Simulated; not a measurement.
The numbers come from plane-wave PAW DFT: PBE, no spin polarisation, 420 eV, 7×4×7 Γ-centred k points, fermi-dirac occupations (width 0.1 eV). Nothing was relaxed.

Computed maps in the lattice plane spanned by a (left to right, 3.55 Å, 11 points from zero) and c (bottom to top, 6.75 Å, 20 points from zero), 75° apart, at height 0.500 along b. The fields are smooth PAW ones with compensation charges, not the true ones near nuclei.

Valence density. Digits on a logarithmic scale: 0 up to 0.03 e/Å³, each further digit a factor of 1.6, 9 from 1.3 e/Å³ up:
```
44569999855
66667999766
88776666667
99987554568
99997644568
99998654467
89997654456
67776544445
55665544344
44444444444
54434455665
65444456777
86544567999
97644568999
98654467999
98654557899
87666666778
66679997666
45589999654
44589999854
```

ELF. Ten even steps from '0' (0.13) to '9' (0.78):
```
22101453001
78620121016
99983000069
86798400389
60179720389
82169830279
98689830048
78998620015
35665310001
11121111211
31000135665
75100268998
98400389868
89720389612
69830279710
89830048976
99600003899
76101210268
21003541012
00013883100
```

**Question.** The cell is Cr₂NiSe₄. Which atoms lie within 0.2 Å of this plane, and where (fractions of a and c)?

**Answer.** Ni at (0.50, 0.00), Se at (0.87, 0.26), Se at (0.13, 0.74). The whole cell:
```xyz
7
Lattice="0.0000 3.5533 0.0000 6.1715 0.0000 0.0000 -2.9797 1.7767 -5.7861" Properties=species:S:1:pos:R:3 pbc="T T T"
Ni    3.0858    1.7767    0.0000
Cr    3.1979    1.7767   -2.9857
Cr   -0.0061    3.5533   -2.8005
Se    2.1753    3.5533   -1.5044
Se    1.0166    1.7767   -4.2818
Se    5.1044    1.7767   -1.3771
Se   -1.9126    3.5533   -4.4090
```

Origin: a known structure type with other elements, at an estimated volume, so it need not be a known compound. Caveats: no spin polarisation, so a magnetic state may lie lower.

The run behind this (7 atoms in its input) needed 1.9 min (wall time) on one thread (processor not recorded). The program was a development build.
